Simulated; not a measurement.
All numbers below come from an electronic-structure code, DFT PBE, scalar-relativistic, plane waves, PAW. Settings: cutoff 420 eV, Γ-centred meshes spaced at most about 0.3 Å⁻¹, and about 0.25 Å⁻¹ or finer for metals (2π included), Gaussian smearing. Spin is collinear in cells that carry moments; the others ran without spin or lost their moments.

All energies are static (0 K, no zero-point motion).

Compare these two cells of Al2NF3, each relaxed at this level.

1. (parallel moments up to 0.5 μB)

```yaml
crystal:
  lattice:
    - [3.02330, 0.00000, 0.00000]
    - [-1.51165, 2.61825, 0.00000]
    - [0.00000, 0.00000, 10.17439]
  atoms:
    - { symbol: Al, position: [0.33333, 0.66667, 0.73037] }
    - { symbol: Al, position: [0.33333, 0.66667, 0.23588] }
    - { symbol: N, position: [0.00000, 0.00000, 0.67023] }
    - { symbol: F, position: [0.66667, 0.33333, 0.35215] }
    - { symbol: F, position: [0.66667, 0.33333, 0.12577] }
    - { symbol: F, position: [0.00000, 0.00000, 0.88560] }
```

2. (no moments)

```yaml
crystal:
  lattice:
    - [3.07264, 0.00000, 0.00000]
    - [-1.53632, 2.66098, 0.00000]
    - [0.00000, 0.00000, 6.76645]
  atoms:
    - { symbol: Al, position: [0.33333, 0.66667, 0.17504] }
    - { symbol: Al, position: [0.66667, 0.33333, 0.82496] }
    - { symbol: N, position: [0.00000, 0.00000, 0.00000] }
    - { symbol: F, position: [0.33333, 0.66667, 0.72726] }
    - { symbol: F, position: [0.66667, 0.33333, 0.27274] }
    - { symbol: F, position: [0.00000, 0.00000, 0.50000] }
```

Question: Which is lower in energy, and by how much?

Answer: Cell 2 is lower, by 0.33 eV/atom. Cell 1 has space group P3m1 (No. 156), 13.4 Å³/atom and no gap on its mesh; cell 2 has space group P-3m1 (No. 164), 9.2 Å³/atom and a gap of 2.60 eV. Counting F or N atoms around Al (for each partner element, those within 1.25 times its shortest distance or 1.15 times the sum of covalent radii, where it is the nearest in units of that sum or under 1.3; a slash parts the counts of unlike sites), cell 1 has Al 3/6 and cell 2 has Al 6. Their magnetic states differ too. Both come from invented guesses.

Weakly bound directions are ill-defined at this level, which has no dispersion term (P3m1, P-3m1), and this can change margins and order among such cells. Kohn–Sham gaps at this level usually fall short of measured ones. The zero gap of P3m1 may come from the functional, which often closes small gaps. Another magnetic order may lie lower. Cells relaxed within their symmetry can be saddle points.
